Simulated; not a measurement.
## MnN, one cell by several methods

```
CELL_PARAMETERS angstrom
0.00000 2.05337 2.05337
2.05337 0.00000 2.05337
2.05337 2.05337 0.00000
ATOMIC_POSITIONS crystal
Mn 0.00000 0.00000 0.00000
N 0.50000 0.50000 0.50000
```

Atom numbers follow the list: Mn1, N2.

The cell was built from the rocksalt type and relaxed in the same program, and has space group Fm-3m; it needn't be a known or the stable phase.

Other magnetic orders may lie lower; this is the state that the run reached.

Levels of theory: DFT, PBEsol, PAW with the program's default frozen-core files, scalar-relativistic; DFT, PBEsol, all-electron LAPW, scalar-relativistic.

For PAW: a Γ-centred 14×14×14 k mesh, Fermi–Dirac smearing of 0.05 eV, cutoff 420 eV, spin-polarised from start moments Mn1 4 μB; the PAW files were made with PBE, and the program remakes their frozen cores for this functional. LAPW targets a basis error of 0.25 meV/atom. The runs share mesh, smearing and spin set-up. Plane-wave (PAW) pressures include the program's estimate of the Pulay term.

Stress and pressure are positive in compression.

Levels count from the Fermi level.

| quantity | PAW | LAPW |
| --- | --- | --- |
| pressure (GPa) | -10.55 | -10.61 |
| moment of the cell (μB) | 2.808 | 2.806 |
| highest filled spin-up level at X (eV) | -1.537 | -1.544 |
| lowest empty spin-up level at X (eV) | 0.129 | 0.138 |
| highest filled spin-up level at K (eV) | -1.164 | -1.171 |
| lowest empty spin-up level at K (eV) | 0.184 | 0.190 |
| highest filled spin-up level at Γ (eV) | -1.700 | -1.707 |
| lowest empty spin-up level at Γ (eV) | 5.610 | 5.627 |

PAW's pressure differs from the LAPW value by +0.07 GPa.

Timing: of two timed runs behind this (inputs of 2 atoms), the shorter took 8.5 s of wall time and the longer 54 s, on one thread of Arm Neoverse V1. Launch command: `dft run input.yaml --threads 1 --pin off --max-ram 3072MiB --backend cpu --events-out ev --progress --plain --runs-dir out`. The hosts were shared with other jobs. The program was a development build.
